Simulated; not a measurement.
Relaxed sheet of BPF2 (a trial structure of the chair type), cell area A = 9.315 Å²:

```
CELL_PARAMETERS angstrom
3.27957 0.00000 0.00000
-1.63978 2.84019 0.00000
0.00000 0.00000 32.00000
ATOMIC_POSITIONS crystal
B 0.33333 0.66667 0.50972
P 0.66667 0.33333 0.49011
F 0.33333 0.66667 0.55303
F 0.66667 0.33333 0.43995
```

Level of theory: DFT PBE+D3(BJ), scalar-relativistic, plane waves, PAW. Plane waves to 420 eV, a k mesh through Γ of 9×9×1 on the computed 4-atom cell and Gaussian smearing (0.02 eV); no spin polarisation. The sheet is isolated along c (Coulomb cut-off).

Under biaxial strain, atoms relaxed, stress positive in compression; ΔE is the free energy at this smearing, of which the stress is the derivative:

```
strain (%)  σxx (N/m)  σyy (N/m)  ΔE (meV/cell) thickness (Å)
        -2      2.297      2.297          25.63          3.630
        +2     -1.879     -1.879          23.02          3.608
```

(1) Which in-plane elastic constants follow from the stresses?

(2) Do the energies agree?

(3) The unstrained thickness between the outer atoms is 3.618 Å. How does it respond?

(4) The gap on the k mesh is 0.788 eV at −2 %, 0.924 eV unstrained and 1.023 eV at +2 %. What is its slope?

## Answers

(1) With εxx = εyy = ε the tension along x is (C11 + C12)ε. The central difference gives C11 + C12 = (2.297 − (-1.879))/0.04 = 104.4 N/m and C22 + C12 = 104.4 N/m. The layer modulus for a change of area, (C11 + C22 + 2C12)/4, is 52.2 N/m.

(2) The second difference [ΔE(−ε) + ΔE(+ε)]/(A·ε²) = (25.63 + 23.02) meV/(9.315 Å² × 0.0004) × 16.02 N/m per eV/Å² = 209.2 N/m should equal C11 + C22 + 2C12 = 208.8 N/m; they differ by 0.2 %, so the two routes agree. The stress in compression and in tension differ in size because of the third-order constants.

(3) d ln t/dε = (3.608 − 3.630)/(3.618 × 0.04) = -0.15: the sheet thins as it is stretched, as its bonds turn towards the plane.

(4) On the stretched side 49 meV a percent, on the compressed side 68 meV a percent.

Wall time of the runs with 4 atoms in the input, where recorded: PBE+D3(BJ) cell relaxation, 9.4 s; PBE+D3(BJ) relaxation (5 runs), 15 to 25 s each. They ran on one thread (processor not recorded). The times give a sense of scale, and aren't a controlled comparison. The program was a development build.
